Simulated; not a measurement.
Method: DFT PBE, scalar-relativistic, plane waves, PAW. Settings: cutoff 420 eV, Γ-centred meshes spaced at most about 0.3 Å⁻¹, and about 0.25 Å⁻¹ or finer for metals (2π included), Gaussian smearing. No spin polarisation in the final relaxations.

All energies are static (0 K, no zero-point motion). All come from trial cells, and lower structures may exist.

Problem. Order these relaxed structures of SrAl₃O₂ by energy, lowest first, with the energy over the lowest of them.
A. Space group P6mm (No. 183), hexagonal, a = 5.213 Å, c = 5.039 Å. Sr is surrounded by 6 O at 3.41 Å, 6 Al at 3.45 Å and 6 Al at 3.81 Å; Al is surrounded by 2 O at 1.91 Å, 4 Al at 2.61 Å, 2 Sr at 3.45 Å and 2 Sr at 3.81 Å; around O lie 3 Al at 1.91 Å, 3 O at 3.01 Å and 3 Sr at 3.41 Å.
B. Space group P-3m1 (No. 164), trigonal, a = 3.071 Å, c = 10.270 Å. Sr is surrounded by 6 O at 2.69 Å and 6 Sr at 3.07 Å; around Al on a site of symmetry 3m lie 3 O at 2.04 Å and 3 Al at 2.75 Å; around Al on a site of symmetry -3m lie 6 Al at 2.75 Å and 6 Al at 3.07 Å; O is surrounded by 3 Al at 2.04 Å and 3 Sr at 2.69 Å.
C. Space group P6/mmm (No. 191), hexagonal, a = 5.332 Å, c = 3.707 Å. Around Sr lie 6 O at 3.08 Å, 12 Al at 3.25 Å and 2 Sr at 3.71 Å; Al is surrounded by 4 O at 2.41 Å, 4 Al at 2.67 Å and 4 Sr at 3.25 Å; O is surrounded by 6 Al at 2.41 Å, 3 O at 3.08 Å and 3 Sr at 3.08 Å.
D. Space group Cmmm (No. 65), orthorhombic, a = 5.420 Å, b = 12.512 Å, c = 2.830 Å. Sr is surrounded by 2 Sr at 2.83 Å and 4 Al at 3.06 Å; Al on a site of symmetry m2m has 4 O at 2.09 Å and 4 Al at 2.80–2.83 Å; around Al on a site of symmetry mmm lie 6 Al at 2.80–2.83 Å, 4 Sr at 3.06 Å and 4 O at 3.41 Å; around O lie 4 Al at 2.09 Å, 4 O at 2.71–2.83 Å and 2 Al at 3.41 Å.

Solution. B (0 meV/atom), A (56 meV/atom), D (267 meV/atom), C (411 meV/atom). Forms: B P-3m1; A P6mm; D Cmmm; C P6/mmm. Counting O atoms around Al and Sr (those within 1.25 times the shortest such distance or 1.15 times the sum of covalent radii; the shortest distance is added where it is long for a bond; a slash parts the counts of unlike sites): B has Sr 6, Al 3/6 from 3.6 Å; A has Sr 6 from 3.4 Å, Al 2; D has Sr 8 from 3.7 Å, Al 4/4 from 3.4 Å; C has Sr 6, Al 4 from 2.4 Å.

In P-3m1, P6mm, Cmmm, P6/mmm an odd number of electrons in the primitive cell allows no gap without spin; a larger cell or a magnetic state could open one. A magnetic state wasn't ruled out in cells without spin, among them P6mm. Cells relaxed within their symmetry can be saddle points. Some candidate types were left out of the draw beforehand, so a known form may be missing.

Time and hardware: 4 of the runs behind this (PBE cell relaxation; inputs of 6 atoms) needed 59 s to 3.5 min of wall time each, on one thread of Intel Xeon at 2.7 GHz. Launch command: `dft run input.yaml --threads 1 --pin off --max-ram 2560MiB --backend cpu --events-out ev --progress --plain --runs-dir out`. The hosts were shared, and the program was a development build.
